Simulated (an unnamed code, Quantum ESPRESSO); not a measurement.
# Tuning the work function of Fe(100), part 3 of 8

Aim: how a monolayer of each of several elements shifts the work function of Fe(100).

Quantum ESPRESSO 7.5; plane-wave DFT, PBE, GBRV ultrasoft pseudopotentials; geometry by the unnamed code with PAW datasets.

So far. Step 3 (Self-consistent run, clean face): The run needed 28 iterations to bring the estimated error under 1e-07 Ry; the largest force on any atom, held or free, is 0.45 eV/Å. The cell keeps a moment of 13.6 μB. Step 3 (Self-consistent run, clean face): Inside the slab this potential holds the local part of the pseudopotentials, which can be repulsive at the nuclei; only its value in the vacuum has a meaning of its own.

### 4. Projected density of states, clean face

projwfc.x splits the states by atom and orbital; the spilling says how much the atomic basis misses.

Contents of clean.pdos.in:

```
&projwfc
  prefix = 'clean.esm'
  outdir = './out'
  filpdos = 'clean.pdos'
  Emin = -11.866
  Emax = 0.134
  DeltaE = 0.1
  ngauss = 0
  degauss = 0.01
/
```

The run is started by

```bash
> OMP_NUM_THREADS=1 mpirun -n 4 projwfc.x -in clean.pdos.in > clean.pdos.out
```

Numbers of over 12 decimals in the logs are rounded to 6 here.

Output:

```text
[banner, memory and clock lines left out]
Program PROJWFC v.7.5 starts

          URL

     ./out/clean.esm.save/

     IMPORTANT: XC functional enforced from input :
     Exchange-correlation= PBE
                           (   1   4   3   4   0   0   0)
     Any further DFT definition will be discarded
     Please, verify this is what you really want

     Check: negative core charge=   -0.000032

     negative rho (up, down):  3.780E-04 8.323E-04

     Gaussian broadening (read from input): ngauss,degauss=   0    0.010000

     Calling projwave ....
     one sub-group per band group will be used

     linear algebra parallelized on   4 procs

  Problem Sizes
  natomwfc =           65
  nx       =           33
  nbnd     =           48
  nkstot   =           30
  npwx     =         1324
  nkb      =           90

     Atomic states used for projection
     (read from pseudopotential files):

     state #   1: atom   1 (Fe ), wfc  1 (l=0 m= 1)
     state #   2: atom   1 (Fe ), wfc  2 (l=1 m= 1)
     state #   3: atom   1 (Fe ), wfc  2 (l=1 m= 2)
     state #   4: atom   1 (Fe ), wfc  2 (l=1 m= 3)
     state #   5: atom   1 (Fe ), wfc  3 (l=2 m= 1)
     state #   6: atom   1 (Fe ), wfc  3 (l=2 m= 2)
     state #   7: atom   1 (Fe ), wfc  3 (l=2 m= 3)
     state #   8: atom   1 (Fe ), wfc  3 (l=2 m= 4)
     state #   9: atom   1 (Fe ), wfc  3 (l=2 m= 5)
     state #  10: atom   1 (Fe ), wfc  4 (l=0 m= 1)
     state #  11: atom   1 (Fe ), wfc  5 (l=1 m= 1)
     state #  12: atom   1 (Fe ), wfc  5 (l=1 m= 2)
     state #  13: atom   1 (Fe ), wfc  5 (l=1 m= 3)
     state #  14: atom   2 (Fe ), wfc  1 (l=0 m= 1)
     state #  15: atom   2 (Fe ), wfc  2 (l=1 m= 1)
     state #  16: atom   2 (Fe ), wfc  2 (l=1 m= 2)
     state #  17: atom   2 (Fe ), wfc  2 (l=1 m= 3)
     state #  18: atom   2 (Fe ), wfc  3 (l=2 m= 1)
     state #  19: atom   2 (Fe ), wfc  3 (l=2 m= 2)
     state #  20: atom   2 (Fe ), wfc  3 (l=2 m= 3)
     state #  21: atom   2 (Fe ), wfc  3 (l=2 m= 4)
     state #  22: atom   2 (Fe ), wfc  3 (l=2 m= 5)
     state #  23: atom   2 (Fe ), wfc  4 (l=0 m= 1)
     state #  24: atom   2 (Fe ), wfc  5 (l=1 m= 1)
     state #  25: atom   2 (Fe ), wfc  5 (l=1 m= 2)
     state #  26: atom   2 (Fe ), wfc  5 (l=1 m= 3)
     state #  27: atom   3 (Fe ), wfc  1 (l=0 m= 1)
     state #  28: atom   3 (Fe ), wfc  2 (l=1 m= 1)
     state #  29: atom   3 (Fe ), wfc  2 (l=1 m= 2)
     state #  30: atom   3 (Fe ), wfc  2 (l=1 m= 3)
     state #  31: atom   3 (Fe ), wfc  3 (l=2 m= 1)
     state #  32: atom   3 (Fe ), wfc  3 (l=2 m= 2)
     state #  33: atom   3 (Fe ), wfc  3 (l=2 m= 3)
     state #  34: atom   3 (Fe ), wfc  3 (l=2 m= 4)
     state #  35: atom   3 (Fe ), wfc  3 (l=2 m= 5)
     state #  36: atom   3 (Fe ), wfc  4 (l=0 m= 1)
     state #  37: atom   3 (Fe ), wfc  5 (l=1 m= 1)
     state #  38: atom   3 (Fe ), wfc  5 (l=1 m= 2)
     state #  39: atom   3 (Fe ), wfc  5 (l=1 m= 3)
     state #  40: atom   4 (Fe ), wfc  1 (l=0 m= 1)
     state #  41: atom   4 (Fe ), wfc  2 (l=1 m= 1)
     state #  42: atom   4 (Fe ), wfc  2 (l=1 m= 2)
     state #  43: atom   4 (Fe ), wfc  2 (l=1 m= 3)
     state #  44: atom   4 (Fe ), wfc  3 (l=2 m= 1)
     state #  45: atom   4 (Fe ), wfc  3 (l=2 m= 2)
     state #  46: atom   4 (Fe ), wfc  3 (l=2 m= 3)
     state #  47: atom   4 (Fe ), wfc  3 (l=2 m= 4)
     state #  48: atom   4 (Fe ), wfc  3 (l=2 m= 5)
     state #  49: atom   4 (Fe ), wfc  4 (l=0 m= 1)
     state #  50: atom   4 (Fe ), wfc  5 (l=1 m= 1)
     state #  51: atom   4 (Fe ), wfc  5 (l=1 m= 2)
     state #  52: atom   4 (Fe ), wfc  5 (l=1 m= 3)
     state #  53: atom   5 (Fe ), wfc  1 (l=0 m= 1)
     state #  54: atom   5 (Fe ), wfc  2 (l=1 m= 1)
     state #  55: atom   5 (Fe ), wfc  2 (l=1 m= 2)
     state #  56: atom   5 (Fe ), wfc  2 (l=1 m= 3)
     state #  57: atom   5 (Fe ), wfc  3 (l=2 m= 1)
     state #  58: atom   5 (Fe ), wfc  3 (l=2 m= 2)
     state #  59: atom   5 (Fe ), wfc  3 (l=2 m= 3)
     state #  60: atom   5 (Fe ), wfc  3 (l=2 m= 4)
     state #  61: atom   5 (Fe ), wfc  3 (l=2 m= 5)
     state #  62: atom   5 (Fe ), wfc  4 (l=0 m= 1)
     state #  63: atom   5 (Fe ), wfc  5 (l=1 m= 1)
     state #  64: atom   5 (Fe ), wfc  5 (l=1 m= 2)
     state #  65: atom   5 (Fe ), wfc  5 (l=1 m= 3)

[... projections of each state ...]
Lowdin Charges:

     Atom #   1: total charge =  15.7804, s =  2.5076, p =  6.9420, d =  6.3308,
                 spin up      =   9.4738, s =  1.2598,
                 spin up      =   9.4738, p =  3.4779, pz=  1.1317, px=  1.1731, py=  1.1731,
                 spin up      =   9.4738, d =  4.7361, dz2=  0.9607, dxz=  0.9507, dyz=  0.9507, dx2-y2=  0.9350, dxy=  0.9390,
                 spin down    =   6.3066, s =  1.2478,
                 spin down    =   6.3066, p =  3.4641, pz=  1.0998, px=  1.1821, py=  1.1821,
                 spin down    =   6.3066, d =  1.5947, dz2=  0.2713, dxz=  0.3186, dyz=  0.3186, dx2-y2=  0.2964, dxy=  0.3898,
                 polarization =   3.1673, s =  0.0120, p =  0.0138, d =  3.1414,
     Atom #   2: total charge =  16.0545, s =  2.4188, p =  7.2465, d =  6.3892,
                 spin up      =   9.2404, s =  1.1944,
                 spin up      =   9.2404, p =  3.5511, pz=  1.1924, px=  1.1793, py=  1.1793,
                 spin up      =   9.2404, d =  4.4950, dz2=  0.9063, dxz=  0.8900, dyz=  0.8900, dx2-y2=  0.9053, dxy=  0.9035,
                 spin down    =   6.8141, s =  1.2244,
                 spin down    =   6.8141, p =  3.6955, pz=  1.2398, px=  1.2279, py=  1.2279,
                 spin down    =   6.8141, d =  1.8942, dz2=  0.2766, dxz=  0.4614, dyz=  0.4614, dx2-y2=  0.2520, dxy=  0.4428,
                 polarization =   2.4264, s = -0.0300, p = -0.1444, d =  2.6008,
     Atom #   3: total charge =  15.9457, s =  2.4068, p =  7.1911, d =  6.3478,
                 spin up      =   9.2629, s =  1.1941,
                 spin up      =   9.2629, p =  3.5250, pz=  1.1763, px=  1.1744, py=  1.1744,
                 spin up      =   9.2629, d =  4.5437, dz2=  0.9379, dxz=  0.8975, dyz=  0.8975, dx2-y2=  0.9202, dxy=  0.8906,
                 spin down    =   6.6828, s =  1.2127,
                 spin down    =   6.6828, p =  3.6660, pz=  1.2257, px=  1.2202, py=  1.2202,
                 spin down    =   6.6828, d =  1.8041, dz2=  0.2516, dxz=  0.4274, dyz=  0.4274, dx2-y2=  0.2922, dxy=  0.4054,
                 polarization =   2.5800, s = -0.0185, p = -0.1410, d =  2.7396,
     Atom #   4: total charge =  16.0664, s =  2.4150, p =  7.2485, d =  6.4028,
                 spin up      =   9.2189, s =  1.1929,
                 spin up      =   9.2189, p =  3.5555, pz=  1.1936, px=  1.1809, py=  1.1809,
                 spin up      =   9.2189, d =  4.4706, dz2=  0.9034, dxz=  0.8822, dyz=  0.8822, dx2-y2=  0.9021, dxy=  0.9008,
                 spin down    =   6.8474, s =  1.2221,
                 spin down    =   6.8474, p =  3.6931, pz=  1.2379, px=  1.2276, py=  1.2276,
                 spin down    =   6.8474, d =  1.9322, dz2=  0.2780, dxz=  0.4748, dyz=  0.4748, dx2-y2=  0.2528, dxy=  0.4519,
                 polarization =   2.3715, s = -0.0292, p = -0.1376, d =  2.5384,
     Atom #   5: total charge =  15.7761, s =  2.4971, p =  6.9460, d =  6.3330,
                 spin up      =   9.4604, s =  1.2539,
                 spin up      =   9.4604, p =  3.4829, pz=  1.1349, px=  1.1740, py=  1.1740,
                 spin up      =   9.4604, d =  4.7235, dz2=  0.9586, dxz=  0.9502, dyz=  0.9502, dx2-y2=  0.9339, dxy=  0.9305,
                 spin down    =   6.3158, s =  1.2432,
                 spin down    =   6.3158, p =  3.4631, pz=  1.0995, px=  1.1818, py=  1.1818,
                 spin down    =   6.3158, d =  1.6095, dz2=  0.2782, dxz=  0.3086, dyz=  0.3086, dx2-y2=  0.2852, dxy=  0.4288,
                 polarization =   3.1446, s =  0.0107, p =  0.0198, d =  3.1140,
     Spilling Parameter:   0.0047

Note: The following floating-point exceptions are signalling: IEEE_DIVIDE_BY_ZERO IEEE_UNDERFLOW_FLAG
Note: The following floating-point exceptions are signalling: IEEE_DIVIDE_BY_ZERO IEEE_UNDERFLOW_FLAG
Note: The following floating-point exceptions are signalling: IEEE_DIVIDE_BY_ZERO IEEE_UNDERFLOW_FLAG
Note: The following floating-point exceptions are signalling: IEEE_DIVIDE_BY_ZERO IEEE_UNDERFLOW_FLAG
```

This step gave:

```
spilling of the projection : 0.0047
```

Projected DOS an atom, spin up over height of the atomic layer and energy from the Fermi level. Columns are the atomic layers from the bottom up.

Values in states/eV, 22 rows by 5 columns, each cell a mean:
```
0.05 0.05 0.05 0.05 0.05
0.18 0.17 0.14 0.18 0.17
0.11 0.16 0.14 0.16 0.10
0.13 0.28 0.37 0.34 0.15
0.26 0.79 0.80 0.91 0.32
0.62 1.82 1.58 1.90 0.75
0.91 2.23 1.89 2.25 1.10
1.53 1.06 0.73 0.82 1.33
1.55 0.50 0.97 0.43 1.49
2.19 0.75 0.88 0.71 2.06
1.78 0.99 1.32 0.91 1.62
1.49 1.12 1.07 1.15 1.50
1.04 0.96 0.69 0.89 0.99
0.65 0.76 0.87 0.85 0.78
0.23 0.38 0.47 0.40 0.26
0.10 0.15 0.16 0.15 0.11
0.07 0.12 0.14 0.13 0.08
0.05 0.06 0.05 0.06 0.05
0.05 0.09 0.11 0.09 0.05
0.01 0.02 0.03 0.03 0.01
0.02 0.04 0.05 0.05 0.03
0.01 0.03 0.03 0.03 0.02
```
Columns: height of the atomic layer (Å) from -2.83 to 2.83; rows upwards: energy from the Fermi level (eV) from -8.00 to 1.40.

Projected DOS an atom, spin dn over height of the atomic layer and energy from the Fermi level. Columns are the atomic layers from the bottom up.

Ten even steps from '_' (0.00 states/eV) to '@' (1.75 states/eV), each cell a mean:
```
@@**==++@@
##::--..##
@@..::..@@
**--..::**
========--
++**##**++
==**++**++
::--::--::
::------::
::--::--::
....::....
__......__
__..__..__
__________
__________
__________
__________
__________
__________
__________
__________
__________
```
Columns: height of the atomic layer (Å) from -2.83 to 2.83; rows upwards: energy from the Fermi level (eV) from -8.00 to 1.40.

The atomic orbitals miss 0.5 % of the occupied states; for empty states the projections can miss much more.

### 5. Geometry from the unnamed code, Si overlayer

Level of this step: plane-wave DFT, PBE, unnamed-code PAW (unnamed code).

System of this step: Fe(100), 5 layers, one monolayer of Si on hollow sites. The cell holds 6 atoms: 5 Fe and 1 Si. Its edges and angles: a = 2.870 Å, b = 2.870 Å, c = 24.740 Å, α = 90.0°, β = 90.0°, γ = 90.0°. It derives from Fe. Vacuum lies along c.

Contents of input.yaml:

```yaml
crystal:
  lattice:
    - [2.87, 0.0, 0.0]
    - [0.0, 2.87, 0.0]
    - [0.0, 0.0, 24.74]
  atoms:
    - { symbol: Fe, position: [0.0, 0.0, 0.3354890865], spin: 2.5 }
    - { symbol: Fe, position: [0.5, 0.5, 0.3934923201], spin: 2.5 }
    - { symbol: Fe, position: [0.0, 0.0, 0.4514955538], spin: 2.5 }
    - { symbol: Fe, position: [0.5, 0.5, 0.5094987874], spin: 2.5 }
    - { symbol: Fe, position: [0.0, 0.0, 0.567502021], spin: 2.5 }
    - { symbol: Si, position: [0.5, 0.5, 0.6215271407] }
magnetization:
  spin_polarized: true
kpoints:
  mp_grid: { grid: [8, 8, 1] }
hamiltonian:
  xc: pbe
scf:
  occupations: { method: fermi_dirac, width: 0.1 }
  convergence: { dr2_threshold: 1.0e-08 }
efield:
  axis: 3
  dipole_correction: true
  ramp_position: 0.97
  ramp_width: 0.04
relax:
  f_tol: 0.01
  constraints: [{ sites: [0, 1, 2] }]
output:
  write_potential: true
  write_density: true
  volumetric_format: npy
```

The run is started by

```bash
> dft run input.yaml --threads 4 --pin off --max-ram 8192MiB --backend cpu --events-out ev --progress --plain --runs-dir out
```

Output:

```text
[...]
Crystal: 6 atoms, lattice volume = 203.781 Å³
Basis set: ecut = 420 eV, 3991 PW (Γ), exchange–correlation on 40×40×360 points (8 copies of the dense FFT grid, shifted against one another)
Bands: 58, of which v1, the nominal top of the filled ones, is band 42 counted from 1 (41 counted from 0)
[...]
atoms:
    - { symbol: Fe, position: [0.0, 0.0, 0.335489] }
    - { symbol: Fe, position: [0.5, 0.5, 0.3934923201] }
    - { symbol: Fe, position: [0.0, 0.0, 0.451496] }
    - { symbol: Fe, position: [0.5, 0.5, 0.509297] }
    - { symbol: Fe, position: [0, 0.0, 0.566579] }
    - { symbol: Si, position: [0.5, 0.5, 0.615110] }
[key lines of the parts left out:]
SCF converged after 11 iterations
Magnetization: 12.4378 μB (48.2189 up, 35.7811 down)
Free energy (F): -23036.640572 eV
Fermi energy:    3.300599 eV
Dipole field:    D = -0.025270 V/Å  (p = -0.028459 e·Å, saw-weighted, corrected)
Work function:   Φ+ = 4.4991 eV   Φ− = 3.8739 eV
```

It took 51 s on 4 threads; peak memory 0.69 GiB.

Step by step:

```csv
step,energy less that of the first step (eV),largest force component (eV/Å)
1,0.0000,0.6971
2,-0.0363,0.4407
3,-0.0543,0.1500
4,-0.0554,0.0332
5,-0.0555,0.0023
```

The atoms that moved most (Å):

```csv
atom,dx,dy,dz,length
Si6,0.000,0.000,-0.159,0.159
Fe5,0.000,0.000,-0.023,0.023
```

Final coordinates:

```xyz
6
Lattice="2.8700 0.0000 0.0000 0.0000 2.8700 0.0000 0.0000 0.0000 24.7400" Properties=species:S:1:pos:R:3
Fe    0.0000    0.0000    8.3000
Fe    1.4350    1.4350    9.7350
Fe    0.0000    0.0000   11.1700
Fe    1.4350    1.4350   12.6000
Fe    0.0000    0.0000   14.0172
Si    1.4350    1.4350   15.2178
```

The relaxation lowers the energy by 9 meV an atom. Held were the atoms numbered 1, 2 and 3; the forces quoted are those on the free ones.

Numbers from this step:

```
free energy                     : -23036.6406 eV
energy at zero smearing         : -23036.5549 eV
smearing term TS                : 0.1713 eV
Fermi energy                    : 3.301 eV
magnetization                   : 12.44 μB
absolute magnetization          : 13.09 μB
site moments                    : 2.974, 2.420, 2.505, 2.490, 1.819, 0.09477 μB
work function of the upper face : 4.499 eV
work function of the lower face : 3.874 eV
dipole along the normal         : -0.02846 e·Å
```

[end of part 3 of 8]

[Logs are printed without paths, hosts, clocks, repeated set-up lines and the standing remarks that a program may print on its own settings, such as how far it seeks lower states.]

[Hosts, paths, dates, database ids (printed as entryN), source tags and the programs' standing remarks are cut or masked in the printed files.]

[Maps of the electrostatic potential energy from the unnamed code leave out the sawtooth potential of an applied field or a dipole correction, so their vacuum need not be flat; planar profiles and work functions include it.]
